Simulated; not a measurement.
Put Sr2MnZnC6N6 in Fm-3m (No. 225): Sr on 8c; Mn on 4b; Zn on 4a; C on 24e; N on 24e. A trial structure of Sr2MnZnC6N6 was built thus: cyanide-bridged rock-salt net of two metals, 2 guest cations a cell.

Theory: DFT PBE, scalar-relativistic, plane waves, PAW. Cutoff 420 eV, Γ-centred mesh, Gaussian smearing, no spin polarisation.

Energies over the elements count from the elements' standard structures at the same level (N₂ as a molecule), with no fitted energy shifts.

Question: Give the relaxed lattice parameters and positions.

Answer:

Space group Fm-3m (No. 225). a = 10.503 Å, b = 10.503 Å, c = 10.503 Å, α = 90.00°, β = 90.00°, γ = 90.00°
| atom | site | symmetry | x | y | z |
| --- | --- | --- | --- | --- | --- |
| Sr | 8c | -43m | 0.2500 | 0.7500 | 0.7500 |
| Mn | 4b | m-3m | 0.5000 | 0.0000 | 0.0000 |
| Zn | 4a | m-3m | 0.0000 | 0.0000 | 0.0000 |
| C | 24e | 4m.m | 0.2082 | 0.0000 | 0.0000 |
| N | 24e | 4m.m | 0.3209 | 0.0000 | 0.0000 |

Sr has 12 C at 3.74 Å and 12 N at 3.79 Å; Mn has 6 N at 1.88 Å; Zn is surrounded by 6 C at 2.19 Å; around C lie 1 N at 1.18 Å, 1 Zn at 2.19 Å, 1 Mn at 3.06 Å, 4 C at 3.09 Å, 4 N at 3.60 Å and 4 Sr at 3.74 Å; N is surrounded by 1 C at 1.18 Å, 1 Mn at 1.88 Å, 4 N at 2.66 Å, 1 Zn at 3.37 Å, 4 C at 3.60 Å, 1 N at 3.76 Å and 4 Sr at 3.79 Å. Another local minimum with the same sites may exist.

Question: And its energy and gap?

Answer: The energy over the elements is +0.23 eV/atom and the gap on the 6×6×6 mesh of the 16-atom cell is 0 eV (a metal). It can't be a ground state, since the elements alone are lower.

The last run used Gaussian smearing of 0.10 eV. In such compounds of Mn a zero gap at this level may well be an artefact, since no Hubbard U is applied. The reference form of C is held partly by dispersion forces, which this level lacks. Trial moments died out on the coarse mesh, so the last step has no spin; another magnetic start might hold. A structure relaxed within its symmetry needn't be a true minimum.

Wall-clock times with 16 atoms in the input, where recorded: PBE cell relaxation (2 runs), 68 s to 2.7 min each; PBE single point, 2.7 min. They ran on one thread of Intel Xeon Platinum 8375C (Ice Lake). Launch command: `dft run input.yaml --threads 1 --pin off --max-ram 2560MiB --backend cpu --events-out ev --progress --plain --runs-dir out`. Each time covers all that its run computed. The hosts were shared, so the times are rough. The program was a development build.
